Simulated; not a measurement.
Theory: DFT PBE, scalar-relativistic, plane waves, PAW. Each cell gets a short relaxation within its symmetry: 420 eV, a coarse mesh through Γ, smearing of 0.15 eV, at most 16 steps to 0.08 eV/Å and 0.8 GPa. No spin polarisation. Energies are free energies per atom, good to about 0.1 eV/atom between metallic cells, end volumes are rough, and groups of ends are read at 0.1 Å.

Two unrelaxed guesses for SnSe₂:

A.

```
Sn Se
1.0
     3.61854    0.00000    0.00000
     0.00000    5.08909    0.00000
     0.00000    0.00000    5.41736
Sn Se
1 2
Cartesian
  1.8093 2.5445 0.0000
  0.0000 0.0000 1.0955
  0.0000 0.0000 4.3219
```

B.

```
Sn Se
1.0
     3.64522    0.00000    0.00000
     0.00000    3.64522    0.00000
     0.00000    0.00000    6.17909
Sn Se
1 2
Direct
  0.00000 0.00000 0.55756
  0.50000 0.50000 0.57068
  0.50000 0.50000 0.98495
```

**Question.** Compare their energies before and after the relaxation.

**Answer.** As given, A is lower by 0.56 eV/atom. Relaxed, both fall into the same structure. A goes from Pmmm at 33.3 Å³/atom to P4/mmm at 28.6 Å³/atom and gains 0.26 eV/atom. B goes from P4mm at 27.4 Å³/atom to P4/mmm at 28.6 Å³/atom and gains 0.81 eV/atom. The closest pair in A goes from Se–Se at 2.19 Å to Se–Se at 2.55 Å. The closest pair in B goes from Se–Se at 2.56 Å to Se–Se at 2.52 Å. At the end, in A: around Sn lie 8 Se at 3.16 Å; Se is surrounded by 2 Se at 2.55–2.64 Å and 4 Sn at 3.16 Å. The lowest end among all the guesses of this search lies 0.21 eV/atom under the better of the two.

Of two of the runs behind this (PBE cell relaxation; inputs of 3 atoms), the shorter needed 7.5 s of wall time and the longer 14 s, on one thread of AMD EPYC 9R45 (Zen 5). Launch command: `dft run input.yaml --threads 1 --pin off --max-ram 2560MiB --backend cpu --events-out ev --progress --plain --runs-dir out`. The hosts were shared, so the times are rough. The program was a development build.
